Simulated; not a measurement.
**Te₂As polymorphs, one row open**

Level of theory: DFT PBE, scalar-relativistic, plane waves, PAW. All cells share a 420 eV cutoff and Γ-centred k meshes spaced about 0.3 Å⁻¹ or finer (0.25 for metals, 2π included). No spin polarisation.

These are static total energies at zero pressure. Rows are sorted by volume; energies count from the lowest form computed. Coordination counts all near atoms (for each partner element, those within 1.25 times its shortest distance or 1.15 times the sum of covalent radii, where it is the nearest in units of that sum or under 1.3; a plus sign parts groups by distance over the sum of covalent radii; a slash parts the counts of unlike sites). The table shows 5 of 6 forms computed.

```csv
row,form,source,atoms,coordination,V (Å³/atom),gap on mesh (eV),ΔE (meV/atom)
1,P-3m1,invented,6,"Te 6, As 6",28.2,0,32
2,"anti-cadmium iodide type, P-3m1",invented,3,"Te 6, As 6",28.4,0,14
3,C2/m,invented,3,"Te 3, As 6",29.3,0,38
4,C2/m,invented,6,"Te 3/14, As 5",30.4,0,0
5,Pmmm,invented,3,"Te 4, As 4+2",32.1,0,?
```

The cell of row 5:

```
Te As
1.0
     3.03770    0.00000    0.00000
     0.00000    3.94834    0.00000
     0.00000    0.00000    8.02167
Te As
2 1
Cartesian
  0.0000 0.0000 1.9202
  0.0000 0.0000 6.1015
  0.0000 1.9742 4.0108
```

Problem. How far above the lowest form does the open row lie?

Solution. 27 meV/atom, which puts it above row 2 and below row 1. Counting all near atoms, row 5 has Te 4, As 4+2 and the lowest form (row 4) has Te 3/14, As 5. The lowest form (row 4) holds Te–Te pairs (shortest 2.81 Å); in row 5 the shortest Te–Te distance is 3.04 Å, near bonding range too.

An observed structure of this formula, if there is one, may be missing.

The k mesh leaves some 4 meV/atom of noise in the energy of each metallic cell. No dispersion correction is applied, so the spacing and binding between layers, chains or molecules are poorly described (C2/m at 30.4 Å³/atom, Pmmm, C2/m at 29.3 Å³/atom), and this can change margins and order among such cells. Spin–orbit coupling, which can matter for Te, is left out. In P-3m1 at 28.4 Å³/atom, Pmmm, C2/m at 29.3 Å³/atom an odd number of electrons in the primitive cell allows no gap without spin; a larger cell or a magnetic state could open one. Cells relaxed within their symmetry can be saddle points. Some candidate types were left out of the draw beforehand, so a known form may be missing.

Wall time of the runs, where recorded: PBE cell relaxation (12 runs, 3 to 6 atoms), 29 s to 5.5 min each on one thread; PBE phonon run, 27 min on 3 threads. They ran on Intel Xeon at 2.7 GHz. Launch command of the longest: `dft run input.yaml --threads 3 --pin off --max-ram 7680MiB --backend cpu --events-out ev --progress --plain --runs-dir out`. This isn't a like-for-like benchmark. The hosts were shared with other jobs. The program was a development build.
